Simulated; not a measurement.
The calculation used an electronic-structure code, DFT PBE, scalar-relativistic, plane waves, PAW. All cells share a 420 eV cutoff and Γ-centred k meshes spaced about 0.3 Å⁻¹ or finer (0.25 for metals, 2π included). No spin polarisation.

All energies are static (0 K, no zero-point motion).

Compare these two cells of YTiGeAs₃, each relaxed at this level.

A.

```
Y Ti Ge As
1.0
     3.36639    1.94359    3.38190
    -3.36639    1.94359    3.38190
     0.00000   -3.88718    3.38190
Y Ti Ge As
1 1 1 3
Direct
  0.23085 0.23085 0.23085
  0.65885 0.65885 0.65885
  0.93870 0.93870 0.93870
  0.17128 0.62516 0.62516
  0.62516 0.17128 0.62516
  0.62516 0.62516 0.17128
```

B.

```
Y Ti Ge As
1.0
     3.38186    1.95252    3.35437
    -3.38186    1.95252    3.35437
     0.00000   -3.90504    3.35437
Y Ti Ge As
1 1 1 3
Direct
  0.66257 0.66257 0.66257
  0.02197 0.02197 0.02197
  0.35396 0.35396 0.35396
  0.93145 0.14386 0.53774
  0.53774 0.93145 0.14386
  0.14386 0.53774 0.93145
```

Task: Which form is favoured at zero pressure, and by what margin per atom?

Result: B is lower, by 90 meV/atom. A has space group R3m (No. 160), 22.1 Å³/atom and no gap on its mesh; B has space group R3 (No. 146), 22.1 Å³/atom and no gap. The shortest distance is 2.51 Å (Ge–As) in A and 2.57 Å (Ge–As) in B. In A, Y is surrounded by 1 Ge at 2.96 Å, 3 As at 3.03 Å and 6 As at 3.49 Å; Ti has 6 As at 2.58–2.60 Å and 1 Ge at 2.84 Å; Ge has 3 As at 2.51 Å, 1 Ti at 2.84 Å and 1 Y at 2.96 Å; As is surrounded by 1 Ge at 2.51 Å, 2 Ti at 2.58–2.60 Å and 1 Y at 3.03 Å. In B, Y is surrounded by 6 As at 2.95 Å, 1 Ge at 3.11 Å and 1 Ti at 3.62 Å; Ti has 3 As at 2.58 Å, 3 As at 2.77 Å, 1 Ge at 3.34 Å and 1 Y at 3.62 Å; Ge has 3 As at 2.57 Å and 1 Y at 3.11 Å; around As lie 1 Ge at 2.57 Å, 1 Ti at 2.58 Å, 1 Ti at 2.77 Å and 2 Y at 2.95 Å. Both come from trial cells of a structure search, whose lowest cell (Cm, 21.6 Å³/atom) lies 114 meV/atom below the lower of the two.

Cells relaxed within their symmetry can be saddle points. Some candidate types were left out of the draw beforehand, so a known form may be missing.

Cost: 3 of the runs behind this (PBE cell relaxation; inputs of 6 atoms) needed 94 s to 8.5 min of wall time each, on one thread of Intel Xeon at 2.7 GHz. Launch command: `dft run input.yaml --threads 1 --pin off --max-ram 2560MiB --backend cpu --events-out ev --progress --plain --runs-dir out`. The hosts were shared, and the program was a development build.
